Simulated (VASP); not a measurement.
A run of VASP 6.6.1 is set up as follows.

POSCAR

```
H
1.0
    5.6462160000      0.0000000000      0.0000000000
    0.0000000000      5.6462160000      0.0000000000
    0.0000000000      0.0000000000      5.6462160000
H
12
Direct
    0.3242163700      0.8543627900      0.8808680500
    0.3621776500      0.8891481700      0.7642912700
    0.5598817900      0.2307926100      0.1833033300
    0.6259021500      0.1564206500      0.2669290200
    0.8829567900      0.1224883300      0.6011717500
    0.9711995900      0.0715316800      0.6901109800
    0.6831144300      0.4744761500      0.8181429100
    0.6263892000      0.5532335600      0.8942998500
    0.2662913800      0.3637331900      0.5404993900
    0.3935872700      0.3785796800      0.5000378700
    1.1003169400      1.0444850900      0.2329246400
    1.1895099200      0.9820193800      0.1684428200
```

INCAR.step1

```
PREC     = Accurate       # precision mode
ENCUT    = 520            # plane-wave cutoff, eV
ISMEAR   = -1             # smearing method
SIGMA    = 0.02           # smearing width, eV
LREAL    = False          # projectors in reciprocal space
LASPH    = True           # aspherical terms in the spheres
NELM     = 100            # most SCF steps
NBANDS   = 18             # bands
ISYM     = 0            
GGA      = PE             # functional
ALGO     = Normal         # electronic algorithm
EDIFF    = 1E-4           # SCF threshold, eV
LWAVE    = True           # write WAVECAR
LCHARG   = False          # write CHGCAR
```

The input INCAR.step2:

```
PREC     = Accurate       # precision mode
ENCUT    = 520            # plane-wave cutoff, eV
EDIFF    = 1E-5           # SCF threshold, eV
ISMEAR   = -1             # smearing method
SIGMA    = 0.02           # smearing width, eV
LREAL    = False          # projectors in reciprocal space
LASPH    = True           # aspherical terms in the spheres
NELM     = 100            # most SCF steps
ALGO     = Normal         # electronic algorithm
ISIF     = 2              # what is computed and relaxed
LWAVE    = False          # write WAVECAR
LCHARG   = False          # write CHGCAR
METAGGA  = R2SCAN         # meta-GGA
LMIXTAU  = True         
IVDW     = 12             # dispersion correction
VDW_S6   = 1.0          
VDW_S8   = 0.78981345   
VDW_A1   = 0.49484001   
VDW_A2   = 5.73083694   
NBANDS   = 18             # bands
IBRION   = 0              # ionic algorithm
NSW      = 40             # ionic steps
POTIM    = 0.5            # step
TEBEG    = 700.0        
TEEND    = 700.0        
ISYM     = 0            
NELMIN   = 4            
RANDOM_SEED= 502681 0 0   
MDALGO   = 3            
LANGEVIN_GAMMA= 5            
ISTART   = 1
```

The input KPOINTS:

```
Automatic mesh
0
Gamma
  1 1 1
```

Potentials or basis: VASP PAW PBE potentials, release 64 (H).

Command:

```sh
$ cat potpaw_PBE.64/H/POTCAR > POTCAR
$ cp INCAR.step1 INCAR
$ mpirun -np 1 vasp_gam > vasp.out
$ cp INCAR.step2 INCAR
$ mpirun -np 1 vasp_gam > vasp.out
```

**Question.** What does it give for the dispersion energy per atom?

**Answer.** -0.007 eV.

Time and hardware: the r2SCAN+D3(BJ) dynamics run behind this (12 atoms in its input) took 7.6 min on one MPI rank of Intel Xeon 6975P-C (Granite Rapids). The host was shared, so the time is rough.
